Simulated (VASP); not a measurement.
# AgCl: convergence, self-consistent run

AgCl, molecule in box, 2 atoms in the cell. RPBE; PAW potentials Cl, Ag (PBE set). VASP 6.6.1. The cell is changed on purpose: last atom moved by 0.04 Å along z.

Wanted: energy within 10 meV/atom; forces within 0.05 eV/Å.

What the run is for: forces.

Caution: the series after EDIFF ran at its loose choice, so their scatter is partly unfinished convergence.

POSCAR:
```
AgCl
1.0
   11.0000000000      0.0000000000      0.0000000000
    0.0000000000     10.0000000000      0.0000000000
    0.0000000000      0.0000000000     10.0000000000
Cl Ag
1 1
Direct
    0.5896227300      0.4673550000      0.5523000000
    0.4127409100      0.5368450000      0.4585000000
```

The series start from Plane-wave cutoff (eV): 340; Precision mode (PREC): Accurate; Electronic threshold (eV): 1e-6; Bands in all (NBANDS): 19; Aspherical gradient terms in the spheres (LASPH): yes; Projection operators (LREAL): Auto, ROPT -0.00025; Electronic algorithm: ALGO=Normal; Support grid and gradient cutoff: ADDGRID=False GGA_COMPAT=False; Use of symmetry (ISYM): defaults; Density mixing: defaults. Each series keeps the choices made before it, and each single choice may use up half of a tolerance.

## Plane-wave cutoff (eV)

| Plane-wave cutoff (eV) | Energy less reference (meV/atom) | Forces, largest deviation (eV/Å) | SCF iterations | Time (s) |
|---|---|---|---|---|
| 260 | 2 | 0.007 | 28 | 40 |
| 300 | 0 | 0.011 | 27 | 45 |
| 340 | 1 | 0.010 | 27 | 62 |
| 390 | 1 | 0.003 | 27 | 65 |
| 470 | 0 | 0.001 | 27 | 94 |
| 590 (reference) | 0 | 0.000 | 27 | 147 |

Chosen: 260, the loosest value from which every tighter one stays within half of the tolerance.

## Precision mode (PREC)

| Precision mode (PREC) | Energy less reference (meV/atom) | Forces, largest deviation (eV/Å) | SCF iterations | Time (s) |
|---|---|---|---|---|
| SingleN | 11 | 0.016 | 28 | 11 |
| Normal | -1 | 0.006 | 28 | 14 |
| Accurate (reference) | 0 | 0.000 | 28 | 40 |

Chosen: Normal.

## Electronic threshold (eV)

| Electronic threshold (eV) | Energy less reference (meV/atom) | Forces, largest deviation (eV/Å) | SCF iterations | Time (s) |
|---|---|---|---|---|
| 0.001 | 0 | 0.001 | 20 | 14 |
| 0.0001 | 0 | 0.001 | 22 | 17 |
| 1e-5 | 0 | 0.000 | 25 | 16 |
| 1e-6 | 0 | 0.000 | 28 | 14 |
| 1e-7 | 0 | 0.000 | 30 | 20 |
| 1e-8 (reference) | 0 | 0.000 | 32 | 21 |

Chosen: 0.001.

## Bands in all (NBANDS)

| Bands in all (NBANDS) | Energy less reference (meV/atom) | Forces, largest deviation (eV/Å) | SCF iterations | Time (s) |
|---|---|---|---|---|
| 10 | 1 | 0.006 | 17 | 9.5 |
| 11 | 0 | 0.002 | 19 | 12 |
| 13 | 0 | 0.001 | 19 | 14 |
| 15 | 0 | 0.002 | 19 | 9.1 |
| 19 | 0 | 0.002 | 20 | 14 |
| 29 (reference) | 0 | 0.000 | 19 | 12 |

Chosen: 10.

## Aspherical gradient terms in the spheres (LASPH)

| Aspherical gradient terms in the spheres (LASPH) | Energy less reference (meV/atom) | Forces, largest deviation (eV/Å) | SCF iterations | Time (s) |
|---|---|---|---|---|
| yes | 0 | 0.000 | 17 | 9.5 |
| no | 3 | 0.006 | 19 | 9.5 |

Chosen: yes; no other choice that stays within half of the tolerance saves 30 % of the time.

## Projection operators (LREAL)

| Projection operators (LREAL) | Energy less reference (meV/atom) | Forces, largest deviation (eV/Å) | SCF iterations | Time (s) |
|---|---|---|---|---|
| Auto, ROPT -0.005 | -1 | 0.054 | 17 | 7.9 |
| Auto, ROPT -0.002 | 2 | 0.008 | 17 | 7.6 |
| Auto, ROPT -0.001 | -2 | 0.003 | 19 | 11 |
| Auto, ROPT -0.0005 | -1 | 0.001 | 17 | 7.6 |
| Auto, ROPT -0.00025 | 0 | 0.001 | 17 | 9.5 |
| Auto, ROPT -0.0001 | 0 | 0.000 | 17 | 8.3 |
| False (reference) | 0 | 0.000 | 17 | 11 |

Chosen: Auto, ROPT -0.002.

## Electronic algorithm

| Electronic algorithm | Energy less reference (meV/atom) | Forces, largest deviation (eV/Å) | SCF iterations | Time (s) |
|---|---|---|---|---|
| ALGO=Normal | 0 | 0.000 | 17 | 7.6 |
| ALGO=Fast | 0 | 0.023 | 18 | 10 |
| ALGO=VeryFast | no result | no result | 120 | 78 |
| ALGO=All ISEARCH=1 | -1 | 0.001 | 15 | 11 |
| ALGO=All ISEARCH=0 | -1 | 0.001 | 15 | 10 |
| ALGO=Damped TIME=0.4 | -1 | 0.041 | 17 | 7.5 |
| ALGO=Damped TIME=0.1 | -1 | 0.101 | 24 | 15 |

Chosen: ALGO=Normal.

All of these runs have EDIFF = 0.001, as chosen above, so part of the differences may be unfinished self-consistency or another electronic state.

## Support grid and gradient cutoff

| Support grid and gradient cutoff | Energy less reference (meV/atom) | Forces, largest deviation (eV/Å) | SCF iterations | Time (s) |
|---|---|---|---|---|
| ADDGRID=False GGA_COMPAT=False | 0 | 0.000 | 17 | 7.6 |
| ADDGRID=True GGA_COMPAT=False | 0 | 0.003 | 17 | 17 |
| ADDGRID=False GGA_COMPAT=True | 0 | 0.001 | 17 | 8.6 |

Chosen: ADDGRID=False GGA_COMPAT=False.

## Use of symmetry (ISYM)

| Use of symmetry (ISYM) | Energy less reference (meV/atom) | Forces, largest deviation (eV/Å) | SCF iterations | Time (s) |
|---|---|---|---|---|
| defaults | 0 | 0.000 | 17 | 7.6 |
| ISYM=1 | 0 | 0.000 | 17 | 7.3 |
| ISYM=0 | 0 | 0.000 | 17 | 10 |
| ISYM=-1 | 0 | 0.000 | 17 | 8.6 |

Chosen: defaults.

## Density mixing

| Density mixing | Energy less reference (meV/atom) | Forces, largest deviation (eV/Å) | SCF iterations | Time (s) |
|---|---|---|---|---|
| defaults | 0 | 0.000 | 17 | 7.6 |
| AMIN=0.01 | 0 | 0.000 | 17 | 12 |
| AMIX=0.2 AMIN=0.01 | 0 | 0.008 | 20 | 11 |
| BMIX=3.0 AMIN=0.01 | 4 | 0.003 | 26 | 14 |
| AMIX=0.1 BMIX=0.0001 | -2 | 0.012 | 17 | 8.7 |
| BMIX=0.0001 | -2 | 0.002 | 13 | 5.6 |
| MAXMIX=-10 | 0 | 0.000 | 17 | 9.0 |
| WC=0 | -1 | 0.006 | 20 | 10 |

Chosen: defaults.

## All choices together

| Input | Energy less reference (meV/atom) | Forces, largest deviation (eV/Å) | Time (s) |
|---|---|---|---|
| the program's defaults (naive) | 12 | 0.008 | 11 |
| chosen settings | 4 | 0.002 | 7.6 |
| reference settings throughout | 0 | 0.000 | 204 |

The tolerance is met.

Values of the reference run: Forces: 0.3796, -0.1376, 0.186, -0.3796, 0.1376, -0.186 eV/Å.

## The input

INCAR:
```
GGA = RP
ISMEAR = 0
SIGMA = 0.03
LWAVE = False
LCHARG = False
ISIF = 0
PREC = Normal
LASPH = True
LREAL = Auto
ALGO = Normal
EDIFF = 0.001
NELM = 120
GGA_COMPAT = False
ENCUT = 260
EFERMI = MIDGAP
NELMDL = -8
NBANDS = 10
ROPT = -0.002 -0.002
ADDGRID = False
```

KPOINTS:
```
k-points
0
Gamma
  1 1 1
```

Commands:
```
cat potpaw_PBE.64/Cl/POTCAR potpaw_PBE.64/Ag/POTCAR > POTCAR
mpirun -np 1 vasp_gam > vasp.out
```

The chosen input took VASP 6.6.1 7.6 s on 1 core (Intel Xeon Platinum 8488C (Sapphire Rapids)), a shared host.

## An input that fails: damping step far too long

The electronic loop stops at its limit of 91 steps.

Changes against the starting input:
```
- ALGO = Normal
- NELM = 120
+ ALGO = Damped
+ NELM = 91
+ TIME = 2.0
```
